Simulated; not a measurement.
Two free-standing sheets computed with an electronic-structure code: PdTe2 (1T monolayer, relaxed with r2SCAN, a = 3.988 Å); ZnSe (honeycomb monolayer, relaxed with r2SCAN, a = 4.054 Å). These are one-electron levels of isolated sheets against the vacuum level; interface dipoles and quasiparticle corrections are left out. The cells were built from prototypes, so some may not be known phases; spin polarisation is off.

```csv
level,PdTe2 valence top (eV),PdTe2 conduction bottom (eV),ZnSe valence top (eV),ZnSe conduction bottom (eV)
r2SCAN,-4.77,-4.44,-6.19,-3.73
HSE06,-4.85,-4.36,-6.54,-3.45
PBE0,-5.14,-4.13,-6.89,-3.15
```

**Question.** Work out the band offsets of the pair with HSE06.

**Answer.** Valence offset: -4.85 − (-6.54) = 1.69 eV, with PdTe2 on top. Conduction offset: |-4.36 − (-3.45)| = 0.91 eV, with PdTe2 lower.

**Question.** Which type of alignment is that, and where do carriers collect?

**Answer.** Type I: both edges of PdTe2 lie inside the gap of ZnSe, so electrons and holes collect in PdTe2. All levels in the table give this type.

**Question.** What is the lattice mismatch?

**Answer.** (4.054 − 3.988)/3.988 = +1.7 %, so a stack forms a moiré pattern or strains both layers.

**Question.** Do the edges of ZnSe straddle the water redox levels at pH 0, −4.44 and −5.67 eV?

**Answer.** The conduction bottom, -3.45 eV, lies 0.99 eV above H⁺/H₂, and the valence top, -6.54 eV, 0.87 eV below O₂/H₂O: yes, before overpotentials and solvation.

Spin-orbit coupling is left out, which matters wherever the heavy atoms make up the band edges.

Where an edge lies off the special points, it is a point of the mesh or the k point where a search put PBE's edge or least direct gap, reused for the other functionals, whose own edges may lie a little apart.

The meshes of the hybrids are coarse, so their gaps aren't converged to the digits shown.

Timing: 12 timed runs behind this (inputs of 2 to 3 atoms) needed 6.8 to 77 s of wall time each (median 46 s), on 2 threads of AMD EPYC 7R13 (Zen 3), plus one NVIDIA H100 GPU for 8 of the runs. Of these: PBE band structure (2 runs), 6.8 to 9.5 s each on 2 threads; PBE0 single point (2 runs), 44 to 77 s each on one NVIDIA H100 GPU, with 2 threads. This isn't a like-for-like benchmark. The hosts were shared, so the times are rough. The program was a development build.
